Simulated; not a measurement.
Zincblende SnS: a single-point calculation in a plane-wave code (r2SCAN). Cell and atoms come from a relaxation with r2SCAN.

The input:
```yaml
crystal:
  lattice:
    - [0.0, 3.2401294707, 3.2401294707]
    - [3.2401294707, 0.0, 3.2401294707]
    - [3.2401294707, 3.2401294707, 0.0]
  atoms:
    - { symbol: Sn, position: [0.0, 0.0, 0.0] }
    - { symbol: S, position: [0.25, 0.25, 0.25] }
kpoints:
  mp_grid: { grid: [8, 8, 8] }
  band_path:
    path:
      - [0.0, 0.0, 0.0]
      - [-0.5, -0.5, 0.0]
      - [-0.375, -0.375, 0.25]
      - [-0.375, 0.0, 0.375]
      - [0.0, 0.0, 0.5]
      - [-0.5, -0.25, 0.25]
      - [0.25, -0.5, -0.25]
      - [0.0, 0.5, 0.5]
    npoints: 1
hamiltonian:
  xc: r2scan
scf:
  occupations: { method: fermi_dirac, width: 0.02 }
  n_extra_bands: 4
output:
  forces: true
  stress: true
  eigenvalues: true
```

Command: `dft run input.yaml --threads 2 --pin off --max-ram 2211MiB --backend cpu --events-out ev --progress --plain --runs-dir out`.

Task: It took 4.5 s on 2 threads of Arm Neoverse V2 (shared host), load about 0.3 per core. What peak of host memory did it reach?

Result: About 0.53 GiB.

What the program printed (shortened):
```
Functional definition: r2SCAN
Crystal: 2 atoms, lattice volume = 68.033 Å³
Basis set: ecut = 500 eV, 1759 PW (Γ)
Bands: 14, of which v1, the nominal top of the filled ones, is band 10 counted from 1 (9 counted from 0)
Symmetry: 24 space group operations
Space group: F-43m (ITA 216)
k-points: 29 of 512 (time reversal used)
NSCF: frozen V_eff on 8 k-points
Free energy (F): -6944.641145 eV
Internal energy: -6944.641060 eV  (E = F + TS)
E sigma→0 (E₀):  -6944.641102 eV
Entropy (-TS):   -0.000085 eV (-0.043 meV/atom)
Fermi energy:    5.117436 eV
--- Forces (eV/Å), atoms counted from 1 ---
  atom   1  Sn      0.00000      0.00000      0.00000
  atom   2  S       0.00000      0.00000      0.00000
--- Stress (GPa, compression-positive) ---
       -0.013540       0.000000       0.000000
        0.000000      -0.013540       0.000000
        0.000000       0.000000      -0.013540
  P = ⅓ Tr σ = -0.0135 GPa (-0.135 kbar)
--- Band table (eV; the first three rows and the last of 29) ---
  k-point 0: bands = […, -17.4523, -8.8207, 0.0184, 2.3181, 2.3181, 2.3181, 6.9197, 6.9197, 6.9197, 10.6392]
  k-point 1: bands = […, -17.4522, -8.7461, -0.4818, 2.2318, 2.2318, 2.6286, 6.8483, 7.0773, 7.0773, 11.2807]
  k-point 2: bands = […, -17.4518, -8.5515, -1.3831, 2.0444, 2.0444, 2.9296, 7.1465, 7.3916, 7.3916, 12.0105]
  k-point 28: bands = […, -17.4502, -8.0095, -2.6459, 0.8000, 0.8890, 5.0396, 7.1832, 7.2081, 9.5392, 10.5967]
```

The rows of the band table are 0: (0, 0, 0) = Γ, 1: (0, 0, 1/8), 2: (0, 0, 1/4), 28: (1/4, -1/2, -1/4) = W.

The file bands.tsv (bands near the Fermi energy, numbered from 0, rounded):
```tsv
# k_distance	band_5	band_6	band_7	band_8	band_9	band_10	band_11	band_12	band_13
# fermi_ev = 5.117436
# [0, 0, 0] at k_distance = 0.000000
# [-0.5, -0.5, 0] at k_distance = 0.969589
# [-0.375, -0.375, 0.25] at k_distance = 1.312390
# [-0.375, 0, 0.375] at k_distance = 1.906139
# [0, 0, 0.5] at k_distance = 2.499889
# [-0.5, -0.25, 0.25] at k_distance = 3.185491
# [0.25, -0.5, -0.25] at k_distance = 4.999426
# [0, 0.5, 0.5] at k_distance = 6.998284
# levels_relative_to = fermi_ev
0.000	-13.938	-5.099	-2.799	-2.799	-2.799	1.802	1.802	1.802	5.522
0.970	-13.132	-7.812	-4.009	-4.009	-0.704	0.064	4.715	4.715	5.656
1.312	-13.148	-7.747	-4.477	-3.800	-0.553	1.273	3.728	3.984	5.413
1.906	-13.148	-7.747	-4.477	-3.800	-0.553	1.273	3.728	3.984	5.413
2.500	-13.347	-7.531	-3.301	-3.301	-2.214	2.532	2.532	3.290	6.968
3.185	-13.127	-7.763	-4.317	-4.228	-0.078	2.066	2.091	4.422	5.479
4.999	-13.127	-7.763	-4.317	-4.228	-0.078	2.066	2.091	4.422	5.479
6.998	-13.132	-7.812	-4.009	-4.009	-0.704	0.064	4.715	4.715	5.656
```
In order the rows are Γ, X, U, K, L, W, W, X.

With r2SCAN the valence top lies at W and the conduction bottom at X, 0.14 eV higher; the smallest vertical gap, at X, is 0.77 eV. The gap is the least over the mesh and the extra points. The mean stress is close to zero (-0.01 GPa).

No spin polarisation and no zero-point or thermal motion; the cell was built from a prototype and may be hypothetical.

Spin-orbit coupling is left out.
